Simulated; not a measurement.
**Li started on a Ti site in cubic perovskite SrTiO3, 40 atoms, charge −2**

All numbers come from an electronic-structure code (PAW, plane waves, no spin–orbit coupling) at the single k point (¼, ¼, ¼) without its symmetry partners. The atoms were relaxed with PBEsol in a fixed cell; other functionals are single points on those atoms unless said otherwise. The valence top and gap of the host come from its small cell on a dense mesh, with the band extrema sought between the mesh points, lined up by the mean potential, PBEsol gap 1.85 eV, r²SCAN gap 2.29 eV. The charge correction uses an assumed dielectric constant of 300.

Cell: a = 7.783 Å, b = 7.783 Å, c = 7.783 Å, α = 90.00°, β = 90.00°, γ = 90.00°.

Nearest atoms after relaxation, from the placed atom (for vacancies from the middle of the vacant sites): O at 2.02 Å, O at 2.02 Å, O at 2.02 Å, O at 2.02 Å, O at 2.03 Å, O at 2.03 Å, Sr at 3.21 Å, Sr at 3.22 Å.

Chemical potentials μ are those of reference phases of the elements at zero temperature by the same functional (the usual solids, diamond for C, grey Sn, and the molecules H2, N2, O2, F2, Cl2, Br2 and S8).

```
functional  E(defect) − E(host) − Σ nμ + q·E_VBM (eV)  monopole (eV)  alignment (eV)  formation energy at E_F = VBM (eV)  moment (μB)             wall time, shared host
    PBEsol                                       8.57           0.03           -0.02                                8.58          1.0  12 s on NVIDIA GB200 (relaxation)
```

**Question.** Estimate the formation energy and moment that r²SCAN gives on these atoms.

**Answer.** 9.63 eV at E_F = VBM (9.61 eV before the monopole term 0.03 eV and the alignment -0.01 eV), moment 1.0 μB.

**Question.** How does the monopole term follow by hand for this cubic cell?

**Answer.** q²·α·e²/(4πε₀)/(2εL) with the Madelung constant α = 2.837 and e²/4πε₀ = 14.40 eV·Å: 4 × 2.837 × 14.40 / (2 × 300 × 7.783) = 0.03 eV.

r²SCAN one-electron levels near the gap (the ten most localised at most), from the host's valence top, not corrected for the charge's images:

```
level (eV)  spin  filling  atoms sharing it  element of the atom with most weight
      2.50    up     0.00               7.1                                    Ti
      2.50  down     0.00               7.1                                    Ti
      2.52  down     0.00               9.4                                    Ti
      2.53    up     0.00               9.3                                    Ti
      2.54    up     0.00               9.1                                    Ti
      2.54  down     0.00               9.1                                    Ti
```

The charge may sit partly in a band of the host, at the cell's one k point and not at the band edge; then the formation energy is too high and the charge correction doesn't apply as it stands.

PBEsol tends to spread a hole over several anions where a hybrid would trap it on one, and single points on PBEsol atoms lack that distortion.

All elements are taken at their own reference at once; growth conditions shift these energies, within the limits that competing phases set.

The ideal cubic host may itself distort, and that gain is in these energies.

One k point and a cell of this size can leave errors of several tenths of an eV in such numbers.
